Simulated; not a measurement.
## Is this SnBiO₂ structure a true minimum?

The cell was found from a proposed guess, not taken from experiment.

Theory: DFT PBE, scalar-relativistic, plane waves, PAW. Plane waves to 420 eV, a k mesh through Γ of 12×12×2 on the computed 8-atom cell and Gaussian smearing (0.10 eV); no spin polarisation.

The cell below (8 atoms, space group P-3m1 (No. 164)) is relaxed within its symmetry.

```yaml
crystal:
  lattice:
    - [3.30626, 0.00000, 0.00000]
    - [-1.65313, 2.86330, 0.00000]
    - [0.00000, 0.00000, 16.75114]
  atoms:
    - { symbol: Sn, position: [0.00000, 0.00000, 0.15921] }
    - { symbol: Sn, position: [0.00000, 0.00000, 0.84079] }
    - { symbol: Bi, position: [0.33333, 0.66667, 0.41493] }
    - { symbol: Bi, position: [0.66667, 0.33333, 0.58507] }
    - { symbol: O, position: [0.66667, 0.33333, 0.22013] }
    - { symbol: O, position: [0.33333, 0.66667, 0.10161] }
    - { symbol: O, position: [0.33333, 0.66667, 0.77987] }
    - { symbol: O, position: [0.66667, 0.33333, 0.89839] }
```

For the test it was strained at random (σ = 1.5 % a component), the atoms were moved at random (σ = 0.10 Å), and all was relaxed again on a coarse 6×6×2 mesh (in the run’s order of axes) with 0.20 eV smearing, with no symmetry imposed.

No dispersion correction is applied, so the spacing and binding between layers, chains or molecules are poorly described. Spin–orbit coupling, which can matter for Bi, is left out.

Question: Does it come back?

Answer: It doesn't return. The energy falls by 39 meV/atom on that mesh, the volume changes by 1.7 %, and the end has space group P1 (No. 1) at a loose tolerance. Relaxed again on a 10×10×2 mesh with 0.10 eV smearing, the new structure lies 41 meV/atom below the first (mesh in the axes of the run's cell; the cell below is made exact in the group named). Space group P1 (No. 1), triclinic, a = 3.303 Å, b = 3.303 Å, c = 16.913 Å, α = 86.2°, β = 86.2°, γ = 60.0°. Around Sn on its first site lie 6 O at 2.14–2.17 Å; Sn on its second site has 6 O at 2.14–2.17 Å; Bi on its first site has 1 Bi at 3.05 Å, 6 Bi at 3.30 Å and 3 O at 3.63–3.78 Å; O on its first site has 3 Sn at 2.16–2.17 Å, 3 O at 2.76 Å, 6 O at 3.30 Å and 3 Bi at 3.63–3.78 Å; 4 more sites not described.

```
Sn Bi O
1.0
     3.30253    0.00000    0.00000
     1.65057    2.86055    0.00000
     1.12670    0.64473   16.86317
Sn Bi O
2 2 4
Direct
  0.94274 0.94819 0.15922
  0.06071 0.04693 0.84066
  0.51507 0.52708 0.40968
  0.47503 0.48732 0.59064
  0.26212 0.26795 0.22002
  0.62255 0.62790 0.10198
  0.74110 0.72729 0.77988
  0.38068 0.36733 0.89792
```

Wall time of the runs with 8 atoms in the input, where recorded: PBE single point, 4.6 s; PBE cell relaxation (3 runs), 1.7 to 8.3 min each. They ran on one thread of Intel Xeon 6975P-C (Granite Rapids). Launch command: `dft run input.yaml --threads 1 --pin off --max-ram 2560MiB --backend cpu --events-out ev --progress --plain --runs-dir out`. Each time covers all that its run computed. The hosts were shared, and the program was a development build.
